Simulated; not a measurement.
Two states of CrCdF6

```
Cd Cr F
1.0
     2.51057    4.34838   -0.00200
    -2.51302    4.34979   -0.00478
     0.00335   -2.90296    4.58279
Cd Cr F
1 1 6
Direct
  0.46618 0.50743 0.51282
  0.04121 0.02346 0.01022
  0.18845 0.59604 0.72871
  0.89873 0.24267 0.76271
  0.65643 0.91029 0.76000
  0.76623 0.38758 0.21755
  0.03586 0.76962 0.20215
  0.38348 0.06463 0.20632
```

The numbers come from plane-wave PAW DFT: r2SCAN, with U_eff = 1.73 eV on Cr d (all-electron-ortho-atomic projectors), 500 eV, 4×4×4 (shifted by 0, 0.5, 0 steps) k points, fermi-dirac occupations (width 0.1 eV). Nothing was relaxed.

State A: Cr2 up (collinear spin). State B: no moments (no spin polarisation).

**Question.** Compare the two self-consistent states.

**Answer.** State A is lower by 217.8 meV an atom at zero smearing; in free energy at this smearing B lies +215.6 meV an atom from A.

```tsv
state	free energy (meV/atom)	largest moment in a small sphere (μB)	net moment (μB/cell)	gap on mesh (eV)	pressure (GPa)	largest force (eV/Å)
A	0.0	1.49	2.00	1.28	5.7	9.98
B	215.6	0.00	0.00	0.75	4.3	7.90
```

Origin: a strained cell with displaced atoms, so it need not be a known compound. Caveats: an odd or shifted mesh can miss the band edges, so this level's true gap may be smaller; atoms or cell far from equilibrium.

Time and hardware: of two timed runs behind this (inputs of 8 atoms), the shorter needed 1.7 min of wall time and the longer 4 min, on one thread (processor not recorded). The program was a development build.
